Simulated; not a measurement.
Computed with an electronic-structure code, DFT PBE, scalar-relativistic, plane waves, PAW. Settings: cutoff 420 eV, Γ-centred meshes spaced at most about 0.3 Å⁻¹, and about 0.25 Å⁻¹ or finer for metals (2π included), Gaussian smearing. No spin polarisation in the final relaxations.

Temperature and zero-point effects are left out. All come from trial cells, and lower structures may exist.

Question: Order these relaxed structures of Li2TaO3 by energy, lowest first, with the energy over the lowest of them.
A.

```xyz
6
Lattice="-1.5304 1.5304 6.1822 1.5304 -1.5304 6.1822 1.5304 1.5304 -6.1822" Properties=species:S:1:pos:R:3 pbc="T T T"
Li    0.0000    0.0000    3.8933
Li    0.0000    0.0000    8.4712
Ta    0.0000    0.0000    0.0000
O     0.0000    0.0000    6.1822
O     0.0000    0.0000   10.4337
O     0.0000    0.0000    1.9307
```

B.

```xyz
6
Lattice="3.8091 0.0000 0.0000 -1.9045 3.2987 0.0000 0.0000 0.0000 4.1336" Properties=species:S:1:pos:R:3 pbc="T T T"
Li    1.9045    1.0996    2.4499
Li    0.0000    2.1992    1.6837
Ta    0.0000    0.0000    0.0000
O     1.9045    1.0996    0.4267
O     0.0000    2.1992    3.7069
O     0.0000    0.0000    2.0668
```

C.

```xyz
6
Lattice="2.8749 0.0000 0.0000 0.0000 2.8749 0.0000 0.0000 0.0000 8.9011" Properties=species:S:1:pos:R:3 pbc="T T T"
Li    0.0000    0.0000    7.5761
Li    1.4375    1.4375    5.5497
Ta    1.4375    1.4375    1.4656
O     0.0000    0.0000    5.7848
O     0.0000    0.0000    2.2102
O     1.4375    1.4375    8.5673
```

D.

```xyz
6
Lattice="3.7855 0.0000 0.0000 0.0000 3.7855 0.0000 0.0000 0.0000 7.6935" Properties=species:S:1:pos:R:3 pbc="T T T"
Li    0.0000    0.0000    0.0182
Li    0.0000    0.0000    4.1608
Ta    1.8928    1.8928    2.7570
O     1.8928    1.8928    0.9525
O     1.8928    0.0000    3.3480
O     0.0000    1.8928    3.3480
```

Answer: A (0 meV/atom), D (214 meV/atom), B (330 meV/atom), C (551 meV/atom). Forms: A Li and Ta ordered on rock salt sites, I4/mmm; D P4mm; B Li and Ta ordered on caesium chloride sites, P-3m1; C P4mm. Counting O atoms around Li and Ta (those within 1.25 times the shortest such distance or 1.15 times the sum of covalent radii, 1.27 where that leaves under three; a plus sign parts nearer from farther groups; the shortest distance is added where it exceeds 1.18 times the sum of covalent radii; a slash parts the counts of unlike sites): A has Li 1+5, Ta 2+4; D has Li 4/4 from 2.8 Å, Ta 1+4; B has Li 5, Ta 8; C has Li 4/1+4, Ta 1+4.

No dispersion correction is applied, so the spacing and binding between layers, chains or molecules are poorly described (P4mm at 18.4 Å³/atom), and this can change margins and order among such cells. These runs have no spin–orbit coupling, which can matter for Ta. In I4/mmm, P4mm at 18.4 Å³/atom, P-3m1, P4mm at 12.3 Å³/atom an odd number of electrons in the primitive cell allows no gap without spin; a larger cell or a magnetic state could open one. Cells relaxed within their symmetry can be saddle points. Some candidate types were left out of the draw beforehand, so a known form may be missing.

Run times: 4 of the runs behind this (PBE cell relaxation; inputs of 6 atoms) needed 2.3 to 6.1 min of wall time each, on one thread of Intel Xeon at 2.5 GHz (Skylake/Cascade Lake). Launch command: `dft run input.yaml --threads 1 --pin off --max-ram 2560MiB --backend cpu --events-out ev --progress --plain --runs-dir out`. The hosts were shared, and the program was a development build.
